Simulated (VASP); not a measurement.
Crystal: Pd (an interface model).

```xyz
11
Lattice="2.7850 0.0000 0.0000 -1.3925 2.4118 0.0000 0.0000 0.0000 25.0804" Properties=species:S:1:pos:R:3 pbc="T T T"
Pd    0.0000    0.0000    0.0113
Pd    0.0000    1.6079    2.2995
Pd    1.3925    0.8039    4.5718
Pd    0.0000    0.0000    6.8473
Pd    0.0000    1.6079    9.1226
Pd    1.3925    0.8039   11.4002
Pd    0.0000    0.0000   13.6778
Pd    0.0000    1.6079   15.9531
Pd    1.3925    0.8039   18.2285
Pd    0.0000    0.0000   20.5008
Pd    0.0000    1.6079   22.7890
```

The cell was built by a generator and needn't be a form met in nature.

Base run:

| Quantity | Value |
| --- | --- |
| Program | VASP 6.6.1 |
| Functional | PBE |
| Potentials or basis | VASP PAW PBE potentials, release 64 (Pd) |
| Cutoff | 520 eV |
| k mesh | 19 × 19 × 4 |
| Occupations | methfessel-paxton, width 0.1 eV |
| Spin | no spin polarisation |

Its results: band gap on the k mesh none (metal or under the smearing width); pressure -0.1 GPa; largest force 0.009 eV/Å.

Q: The run is repeated on the same cell with these changes: dispersion from none to D3(BJ). What comes out?

A: Band gap on the k mesh none (metal or under the smearing width); pressure -7.1 GPa; largest force 0.009 eV/Å.

Dispersion adds attraction, which lowers the pressure at fixed volume and, as a term added to the energy, leaves the levels alone.

Wall time of the runs with 11 atoms in the input: PBE single point, 6 min; PBE+D3(BJ) single point, 6.1 min. They ran on 8 MPI ranks of AMD EPYC 9R45 (Zen 5). Launch command: `mpirun -np 8 vasp_std > vasp.out`. The times give a sense of scale, and aren't a controlled comparison. The hosts were shared with other jobs, which can slow a run.
